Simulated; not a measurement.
# LaCo2B2 (ThCr2Si2 type): zero-pressure volume and bulk modulus with revPBE + D4

The task here is to estimate one member of a computed series from the others.

Computed with an electronic-structure code (DFT revPBE + D4, scalar-relativistic, plane waves, PAW, unless a step's input says otherwise).

1 further run of the same task is left out (set aside as unsound or not needed).

## The structure to begin with

It takes space group I4/mmm (No. 139, tetragonal). The conventional cell has a = 3.601 Å, b = 3.601 Å, c = 10.325 Å, α = 90.00°, β = 90.00°, γ = 90.00°. Around La (site symmetry 4/mmm) lie 10 B at 3.08 to 3.43 Å and 8 Co at 3.15 Å. Co (site symmetry -4m2) is surrounded by 4 B at 1.99 Å. Around B (site symmetry 4mm) lie 4 Co at 1.99 Å.

Structure file:

```
CELL_PARAMETERS angstrom
-1.80032 1.80032 5.16265
1.80032 -1.80032 5.16265
1.80032 1.80032 -5.16265
ATOMIC_POSITIONS crystal
La 0.00000 0.00000 0.00000
Co 0.75000 0.25000 0.50000
Co 0.25000 0.75000 0.50000
B 0.33241 0.33241 0.00000
B 0.66759 0.66759 0.00000
```

At PBE, an earlier run found -0.99 GPa for this cell of 13.386 Å³/atom (8×8×8 mesh), metallic, no moment left.

Set-up of the first run:

input.yaml reads:

```yaml
crystal:
  lattice:
    - [-1.8003168707, 1.8003168707, 5.1626497742]
    - [1.8003168707, -1.8003168707, 5.1626497742]
    - [1.8003168707, 1.8003168707, -5.1626497742]
  atoms:
    - { symbol: La, position: [0.0, 0.0, 0.0] }
    - { symbol: Co, position: [0.75, 0.25, 0.5], spin: 0.05 }
    - { symbol: Co, position: [0.25, 0.75, 0.5], spin: -0.05 }
    - { symbol: B, position: [0.3324133283, 0.3324133283, 0.0] }
    - { symbol: B, position: [0.6675866717, 0.6675866717, 0.0] }
basis:
  ecutwfc: 420
  ecutrho_ratio: 4
kpoints:
  mp_grid: { grid: [8, 8, 8] }
hamiltonian:
  xc: revpbe
  dispersion: d4
scf:
  occupations: { method: gaussian, width: 0.05 }
output:
  forces: true
  stress: true
  eigenvalues: true
  populations: true
magnetization:
  spin_polarized: true
relax:
  f_tol: 0.02
  max_steps: 40
  cell: { stress_tol: 0.2, fix: [volume] }
checkpoint:
  read: start.run
  write: ck
  compress: false
  write_wavefunctions: false
  write_every: 100000
```

start.run holds the state of a PBE run on this cell.

The run is started by

```console
$ dft run input.yaml --threads 8 --pin off --max-ram 12288MiB --backend cpu --events-out ev --progress --plain --runs-dir out
```

Steps of the session up to this table: At the given cell; Stepping to 12.820 Å³/atom; Stepping to 12.746 Å³/atom; Volume × 0.98 of the new zero; Volume × 1.02 of the new zero; Volume × 0.96 of the new zero; Volume × 1.04 of the new zero.

One of the session's tables, all rows but one given; the rest of the session is left out.

It belongs to the step «Energy and pressure against volume». 

```
volume (Å³/atom)  energy (meV/atom)  pressure (GPa)
          12.236               9.43            6.19
          12.491                  ?               ?
          12.746               0.00           -0.07
          13.001               2.26           -2.75
          13.256               8.62           -5.18
```

Q: Estimate the row for volume (Å³/atom) = 12.491 from the others.

Worked estimate for «energy (meV/atom)». A straight line through the neighbours (12.236, 9.43) and (12.746, 0.00) gives 9.43 + (0.00 − 9.43) × (12.491 − 12.236) / (12.746 − 12.236) = 4.72; a parabola fitted to 3 rows on both sides gives 2.39.

**Answer.** energy (meV/atom): 2.24; pressure (GPa): 2.92. In «energy (meV/atom)» the line misses by +2.48 and the parabola by +0.15.

To keep in mind: Warnings in the runs' records: seeded moment not kept.

Cost: 8 of the runs behind this (inputs of 5 atoms) needed 13 to 32 s of wall time each (median 16 s), on 8 threads of Arm Neoverse V2. Of these: PBE fixed-volume relaxation, 32 s. The hosts were shared, so the times are rough. The program was a development build.
